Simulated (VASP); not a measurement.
HW16: single point with rev-vdW-DF2

Slab: HW16, a slab with vacuum.

```
CELL_PARAMETERS angstrom
6.32000 0.00000 0.00000
3.16000 4.46891 0.00000
0.00000 0.00000 23.20337
ATOMIC_POSITIONS crystal
W 0.75000 0.50000 0.10770
W 0.25000 0.50000 0.10770
W 0.75000 0.00000 0.10770
W 0.25000 0.00000 0.10770
W 0.00000 0.00000 0.20400
W 0.50000 0.00000 0.20400
W 0.00000 0.50000 0.20400
W 0.50000 0.50000 0.20400
W 0.75010 0.49910 0.30050
W 0.24960 0.50030 0.30080
W 0.75000 0.00000 0.30080
W 0.24970 0.00020 0.30080
W 0.99800 0.00320 0.39470
W 0.50060 0.99840 0.39410
W 0.99870 0.49600 0.39540
W 0.50460 0.49600 0.39540
H 0.17720 0.64370 0.44070
```

The cell was built by a generator and needn't be a form met in nature.

```yaml
Program: VASP 6.6.1
Task: single point
Functional: rev-vdW-DF2
Potentials_or_basis: VASP PAW PBE potentials, release 64 (W_sv, H)
Cutoff: 400 eV
k_mesh: 5 × 6 × 1
Occupations: methfessel-paxton, width 0.1 eV
Spin: no spin polarisation
```

The largest force is 0.588 eV/Å. The band gap on the k mesh is none (metal or under the smearing width).

Forces on the atoms (eV/Å):
```
W   -0.010 -0.010  0.569
W   -0.008  0.023  0.510
W    0.004 -0.012  0.402
W    0.018  0.002  0.382
W   -0.007  0.021 -0.532
W   -0.009  0.007 -0.509
W    0.006  0.013 -0.577
W   -0.013 -0.010 -0.587
W   -0.005 -0.001  0.060
W   -0.005  0.003  0.045
W    0.011  0.005  0.064
W    0.015 -0.009  0.073
W    0.021  0.013  0.026
W    0.006 -0.025  0.003
W   -0.037 -0.030 -0.007
W   -0.002 -0.002  0.006
H    0.017  0.010  0.072
```

Levels at points of the mesh, in eV from the Fermi level:
| k point | band 108 | band 109 | band 110 | band 111 | band 112 | band 113 | band 114 | band 115 | band 116 | band 117 |
| --- | --- | --- | --- | --- | --- | --- | --- | --- | --- | --- |
| (0.00, 0.00, 0.00) | 0.49 | 0.62 | 0.64 | 0.73 | 0.77 | 0.78 | 0.81 | 1.07 | 1.09 | 1.64 |
| (0.00, 0.50, 0.00) | -0.87 | -0.83 | -0.82 | -0.79 | -0.71 | -0.61 | -0.60 | -0.40 | -0.36 | 0.04 |

It took 9.6 min on 4 MPI ranks on Intel(R) Xeon(R) 6975P-C (Granite Rapids), with other jobs on the host, peak memory 0.67 GiB a rank.

Caveat: the PAW data sets were made with another functional, which shifts forces and pressure a little. Spin-orbit coupling is left out, which matters for the levels of W.
